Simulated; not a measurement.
Calculated with an electronic-structure code: ThSi$_{2}$Os$_{2}$, relaxation

input.yaml:

```yaml
crystal:
  lattice:
    - [0.0, 4.168197, 0.0]
    - [4.168197, 0.0, 0.0]
    - [2.084098, 2.084098, -4.843745]
  atoms:
    - { symbol: Os, position: [0.75, 0.25, 0.5] }
    - { symbol: Os, position: [0.25, 0.75, 0.5] }
    - { symbol: Si, position: [0.375, 0.375, 0.25] }
    - { symbol: Si, position: [0.625, 0.625, 0.75] }
    - { symbol: Th, position: [0.0, 0.0, 0.0] }
  symmetry: { tolerance: 0.0003 }
kpoints:
  mp_grid: { grid: [7, 7, 7], shift: [0, 0, 0] }
magnetization:
  spin_polarized: false
scf:
  occupations: { method: fermi_dirac }
  lower_state_search: "off"
hamiltonian:
  pseudopotentials: { kind: paw }
  xc: r2scan
basis:
  ecutwfc: 500
  fft_grid_basis: typed
relax:
  max_steps: 60
  cell: { p_target: 0.0 }
  f_tol: 0.03
output:
  forces: true
  stress: true
  eigenvalues: true
  bader: true
  populations: true
  elf: true
  write_potential: true
  volumetric_format: npy
  dos:
    e_range: [-12, 8]
    de: 0.05
    projected: { site_lists: { Os: [Os], Si: [Si], Th: [Th] } }
  write_density: true
checkpoint:
  read: saved_state
```

Launch command:

```bash
dft run input.yaml --threads 2 --pin off --max-ram 2560MiB --backend cpu --events-out ev --progress --plain --runs-dir out
```

Origin of the cell: a known structure type with other elements, at an estimated volume, so it need not be a known compound.

The smearing width isn't typed, so it takes its default of 0.1 eV.

The saved state is a converged single point of the same cell.

Steps («new basis» is an SCF on plane waves selected anew at the same cell):

```tsv
step	ΔF (meV/atom)	max force component (eV/Å)	P (GPa)	volume (Å³)	SCF iterations	step was
1	0.0	0.957	5.43	84.15	5	accepted
2	-9.7	0.312	-4.62	88.80	7	accepted
3	-19.7	0.358	-1.29	87.29	6	accepted
4	-21.2	0.074	0.39	86.93	6	accepted
5	-21.4	0.001	-0.05	87.09	4	accepted
6	-21.4	0.000	0.00	87.06	4	accepted
7	-21.7	0.000	0.00	87.06	7	new basis
```

Step 1, with forces in eV/Å:

```xyz
5
Lattice="0.000 4.168 0.000 4.168 0.000 0.000 2.084 2.084 -4.844" Properties=species:S:1:pos:R:3:forces:R:3 pbc="T T T" step=1
Os    2.084    4.168   -2.422    0.000    0.000    0.000
Os    4.168    2.084   -2.422    0.000    0.000    0.000
Si    2.084    2.084   -1.211    0.000    0.000   -0.957
Si    4.168    4.168   -3.633    0.000    0.000    0.957
Th    0.000    0.000    0.000    0.000    0.000    0.000
```

Step 2, with forces in eV/Å:

```xyz
5
Lattice="0.000 4.288 0.000 4.288 0.000 0.000 2.144 2.144 -4.829" Properties=species:S:1:pos:R:3:forces:R:3 pbc="T T T" step=2
Os    2.144    4.288   -2.414    0.000    0.000    0.000
Os    4.288    2.144   -2.414    0.000    0.000    0.000
Si    2.144    2.144   -1.268    0.000    0.000   -0.312
Si    4.288    4.288   -3.561    0.000    0.000    0.312
Th    0.000    0.000    0.000    0.000    0.000    0.000
```

Step 3, with forces in eV/Å:

```xyz
5
Lattice="0.000 4.230 0.000 4.230 0.000 0.000 2.115 2.115 -4.878" Properties=species:S:1:pos:R:3:forces:R:3 pbc="T T T" step=3
Os    2.115    4.230   -2.439    0.000    0.000    0.000
Os    4.230    2.115   -2.439    0.000    0.000    0.000
Si    2.115    2.115   -1.269    0.000    0.000   -0.358
Si    4.230    4.230   -3.610    0.000    0.000    0.358
Th    0.000    0.000    0.000    0.000    0.000    0.000
```

Step 4, with forces in eV/Å:

```xyz
5
Lattice="0.000 4.225 0.000 4.225 0.000 0.000 2.112 2.112 -4.870" Properties=species:S:1:pos:R:3:forces:R:3 pbc="T T T" step=4
Os    2.112    4.225   -2.435    0.000    0.000    0.000
Os    4.225    2.112   -2.435    0.000    0.000    0.000
Si    2.112    2.112   -1.290    0.000    0.000    0.074
Si    4.225    4.225   -3.580    0.000    0.000   -0.074
Th    0.000    0.000    0.000    0.000    0.000    0.000
```

Step 7, with forces in eV/Å:

```xyz
5
Lattice="0.000 4.220 0.000 4.220 0.000 0.000 2.110 2.110 -4.888" Properties=species:S:1:pos:R:3:forces:R:3 pbc="T T T" step=7
Os    2.110    4.220   -2.444    0.000    0.000    0.000
Os    4.220    2.110   -2.444    0.000    0.000    0.000
Si    2.110    2.110   -1.291    0.000    0.000    0.000
Si    4.220    4.220   -3.597    0.000    0.000    0.000
Th    0.000    0.000    0.000    0.000    0.000    0.000
```

```yaml
Free_energy_lowered_by: 21.7 meV/atom
Volume_change: 3.46 %
Final_pressure: 0.00 GPa
Relaxation_steps_listed: 7
```

Caveats: no moments, though an odd count or open d shells may carry them; no spin-orbit coupling, though heavy elements are present; the relaxation held the start's symmetry, so the end may be a saddle point.

Time: 90 s on 2 threads of Arm Neoverse V1, with other jobs on the host, peak memory 0.68 GiB, from a saved density.
